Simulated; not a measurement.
Theory: DFT PBE, scalar-relativistic, plane waves, PAW. Each cell gets a short relaxation within its symmetry: 420 eV, a coarse mesh through Γ, smearing of 0.15 eV, at most 16 steps to 0.08 eV/Å and 0.8 GPa. Magnetic atoms start with parallel moments. Energies are free energies per atom, good to about 0.1 eV/atom between metallic cells, end volumes are rough, and groups of ends are read at 0.1 Å.

Two unrelaxed guesses for NaLaMnMoO6:

A.

Space group P312 (No. 149). a = 4.944 Å, b = 4.944 Å, c = 6.127 Å, α = 90.00°, β = 90.00°, γ = 120.00°
```json
{"atom": "Na", "site": "1a", "symmetry": "3.2", "x": "0.0000", "y": "0.0000", "z": "0.0000"}
{"atom": "La", "site": "1f", "symmetry": "3.2", "x": "0.6667", "y": "0.3333", "z": "0.5000"}
{"atom": "Mn", "site": "1b", "symmetry": "3.2", "x": "0.0000", "y": "0.0000", "z": "0.5000"}
{"atom": "Mo", "site": "1d", "symmetry": "3.2", "x": "0.3333", "y": "0.6667", "z": "0.5000"}
{"atom": "O", "site": "6l", "symmetry": "1", "x": "0.3601", "y": "0.0275", "z": "0.6612"}
```

B.

Space group F-43m (No. 216). a = 8.180 Å, b = 8.180 Å, c = 8.180 Å, α = 90.00°, β = 90.00°, γ = 90.00°
```tsv
atom	site	symmetry	x	y	z
Na	4d	-43m	0.2500	0.2500	0.7500
La	4a	-43m	0.0000	0.0000	0.0000
Mn	4c	-43m	0.2500	0.2500	0.2500
Mo	4b	-43m	0.5000	0.0000	0.0000
O	24f	2.mm	0.2720	0.0000	0.0000
```

Question: Compare their energies before and after the relaxation.

Answer: As given, B is lower by 1.71 eV/atom. Relaxed, A is lower by 0.27 eV/atom, so the order turns round. A goes from P312 at 13.0 Å³/atom to P312 at 15.4 Å³/atom and gains 2.06 eV/atom. B goes from F-43m at 13.7 Å³/atom to F-43m at 15.3 Å³/atom and gains 0.08 eV/atom. The closest pair in A goes from La–O at 1.81 Å to Mn–O at 1.96 Å. The closest pair in B goes from Mo–O at 1.87 Å to Mo–O at 1.92 Å. At the end: counting O atoms around La, Mn, Mo and Na (those within 1.25 times the shortest such distance or 1.15 times the sum of covalent radii; the shortest distance is added where it is long for a bond), A has Na 6, La 6, Mn 6, Mo 6 and B has Na 12 from 3.0 Å, La 6, Mn 12 from 3.0 Å, Mo 6. The lowest end among all the guesses of this search lies 0.24 eV/atom under the better of the two.

No Hubbard U is applied to the 3d shell of Mn. Other magnetic orders may lie lower.

Time and hardware: of two of the runs behind this (PBE cell relaxation; inputs of 10 atoms), the shorter took 34 s of wall time and the longer 82 s, on one thread of Intel Xeon 6975P-C (Granite Rapids). Launch command: `dft run input.yaml --threads 1 --pin off --max-ram 2816MiB --backend cpu --events-out ev --progress --plain --runs-dir out`. The hosts were shared, and the program was a development build.
